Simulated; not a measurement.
**Formation energy of RaAlSiH (space group P3m1, from a cell of BaAlSiH)**

Computed with an electronic-structure code (plane waves, PAW, 600 eV cutoff): PBEsol, scalar-relativistic, no spin polarisation, Γ-centred 6×6×4 mesh, 0.05 eV Gaussian smearing; PAW files: the program's generated set soft_2.

The cell came from substitution into a structure type; whether the compound takes it is for experiment to say.

Symmetry: P3m1, No. 156, trigonal system. The conventional cell has a = 4.343 Å, b = 4.343 Å, c = 5.304 Å, α = 90.00°, β = 90.00°, γ = 120.00°. Al (site symmetry 3m) has 1 H at 1.73 Å as nearest neighbours. Ra (site symmetry 3m) is surrounded by 3 H at 2.62 Å. Around H (site symmetry 3m) lie 1 Al at 1.73 Å. Si (site symmetry 3m) is surrounded by 3 Al at 2.54 Å. (Neighbours are counted to 15 % beyond the shortest distance.)

The elements were computed in their standard states (gases as isolated molecules) with the same datasets, cutoff and functional (metals past bismuth relaxed, though not below 94.5 % of their measured volumes, the rest of the way estimated from pressure and bulk modulus). Absolute energies hang on the potentials; compare differences alone.

Energy of the relaxed cell (4 atoms, smearing extrapolated to zero): -16348.585 eV. Elements, in eV/atom: Al -524.545, Ra -15185.392, H -15.611, Si -621.493.

Question: What is the formation energy?

Answer: [-16348.585 − (1 × -524.545 + 1 × -15185.392 + 1 × -15.611 + 1 × -621.493)] / 4 = -0.39 eV/atom, or -37 kJ per mole of atoms.

The value is for 0 K, without zero-point energy and without any correction for the binding of gas molecules. A negative value shows stability against the elements alone, not against other compounds or structures.

 Spin–orbit coupling, which matters for such heavy elements, is left out.

Wall time of the runs with 4 atoms in the input, where recorded: PBEsol single point, 10 s; PBEsol fixed-volume relaxation (4 runs), 12 to 14 s each. They ran on 4 threads (processor not recorded). This isn't a like-for-like benchmark. The program was a development build.
